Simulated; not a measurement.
What DFT gives for RbAsF6

```xyz
8
Lattice="3.6376 2.1062 2.5004 -3.6009 2.0685 2.4786 -0.0143 -4.1802 2.4943" Properties=species:S:1:pos:R:3 pbc="T T T"
As    0.0140    4.0658    4.9745
Rb   -0.0124    0.1371    3.6533
F    -0.1485    2.6717    3.9966
F    -2.1673   -1.5342    4.1254
F     2.5629   -1.0657    4.1631
F     0.2663   -2.6309    3.6058
F     2.3127    1.6361    3.4642
F    -2.4674    1.0722    3.5107
```

Method: r2SCAN, no spin polarisation; PAW, plane waves to 500 eV, 4×4×4 (shifted by 0.5, 0, 0 steps) mesh, fermi-dirac occupations (width 0.1 eV), atoms fixed.

**Stress.** The pressure is -0.8 GPa (compression positive), so with the atoms held at these fractions the cell would first shrink; the forces are large, so a full relaxation may end otherwise. The principal stresses -5.7, -0.7, 3.8 GPa differ, so its shape would change too.
**Charges.** Bader charges in e: Rb +0.94, As +3.16, F -0.71 to -0.67. In the mean As gives up most and F takes most.
**Forces.** The largest is on As1: 5.73 eV/Å, components (3.85, 4.13, 0.95). It makes 126° with the line to a nearest neighbour, F7 at 1.66 Å.
**Electronic structure.** The gap on the k mesh is 4.59 eV; the mesh may miss the band edges, so the true gap of this level can be smaller.

Origin: a known structure type with other elements, at an estimated volume, so it need not be a known compound. Caveats: an odd or shifted mesh can miss the band edges, so this level's true gap may be smaller; atoms or cell far from equilibrium.

Cost: the run behind this (8 atoms in its input) took 59 s of wall time on one thread of Intel Xeon 6975P-C (Granite Rapids), with a peak memory of 0.62 GiB. Command: `dft run input.yaml --threads 1 --pin off --max-ram 2560MiB --backend cpu --events-out ev --progress --plain --runs-dir out`. The host was shared, so the time is rough. The program was a development build.
